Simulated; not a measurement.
## Relaxing an invented Be2CdS3 structure

Computed with an electronic-structure code, DFT PBE, scalar-relativistic, plane waves, PAW. Cutoff 420 eV, Gaussian smearing, Γ-centred meshes. Cell and atoms relax first on a coarse mesh and then on a finer one. In between, the cell is made exact in the group found at 0.06 Å. In metals the finer mesh still leaves noise of several meV/atom or more. The steps can't lower the symmetry of their start. No spin polarisation.

Recipe of this trial structure of Be2CdS3: random cell by space group and Wyckoff sites (I4/mmm, No. 139). The dimensions are guesses.

```
CELL_PARAMETERS angstrom
-2.95042 2.95042 3.04609
2.95042 -2.95042 3.04609
2.95042 2.95042 -3.04609
ATOMIC_POSITIONS crystal
Be 0.75000 0.25000 0.50000
Be 0.25000 0.75000 0.50000
Cd 0.00000 0.00000 0.00000
S 0.50000 0.00000 0.50000
S 0.00000 0.50000 0.50000
S 0.50000 0.50000 0.00000
```

Formation energies are uncorrected and refer to the elements' standard structures at the same level.

Q: Where does the relaxation end?

A: The symmetry stays I4/mmm (No. 139). The volume per atom grows by 38.6 %, from 17.7 to 24.5 Å³. The shortest distance goes from 1.52 Å (Be–S) to 1.86 Å (Be–S). The ratio c/a of the conventional cell changes by a factor of 1.14. The energy falls by about 1.1 eV/atom (the start's value is from the coarse mesh). Conventional cell: a = 6.290 Å, c = 7.430 Å. Be is surrounded by 2 S at 1.86 Å, 4 Cd at 3.65 Å and 4 S at 3.65 Å; Cd has 4 S at 3.14 Å, 8 Be at 3.65 Å and 2 S at 3.72 Å; S on a site of symmetry mmm is surrounded by 2 Be at 1.86 Å, 2 Cd at 3.14 Å and 2 S at 3.14 Å; S on a site of symmetry 4/mmm is surrounded by 4 S at 3.14 Å, 8 Be at 3.65 Å and 2 Cd at 3.72 Å (long contacts).

```cif
data_structure
_symmetry_space_group_name_H-M 'I4/mmm'
_symmetry_Int_Tables_number 139
_cell_length_a 6.2896
_cell_length_b 6.2896
_cell_length_c 7.4301
_cell_angle_alpha 90.000
_cell_angle_beta 90.000
_cell_angle_gamma 90.000
_cell_volume 293.93
loop_
_atom_site_label
_atom_site_type_symbol
_atom_site_symmetry_multiplicity
_atom_site_Wyckoff_symbol
_atom_site_fract_x
_atom_site_fract_y
_atom_site_fract_z
_atom_site_occupancy
Be1 Be 4 d 0.00000 0.50000 0.25000 1
Cd1 Cd 2 a 0.00000 0.00000 0.00000 1
S1 S 4 c 0.00000 0.50000 0.00000 1
S2 S 2 b 0.00000 0.00000 0.50000 1
```

Q: How does it come out in energy, and is it a metal?

A: The formation energy is +0.38 eV/atom. The gap on the 8×8×8 mesh of the 6-atom cell is 0 eV (a metal).

It can't be a ground state, since the elements alone are lower.

The last run used Gaussian smearing of 0.10 eV. The cell is a metal run without spin; a magnetic state may lie lower. The reference form of S is held partly by dispersion forces, which this level lacks. A structure relaxed within its symmetry needn't be a true minimum. In all, the 3 runs took 57 s on 1 thread of Intel(R) Xeon(R) Platinum 8488C (Sapphire Rapids) (shared host). Another cell of Be2CdS3 relaxed alike, in Cmc2_1, lies 1.22 eV/atom lower, so this cell isn't the stable form at this level.
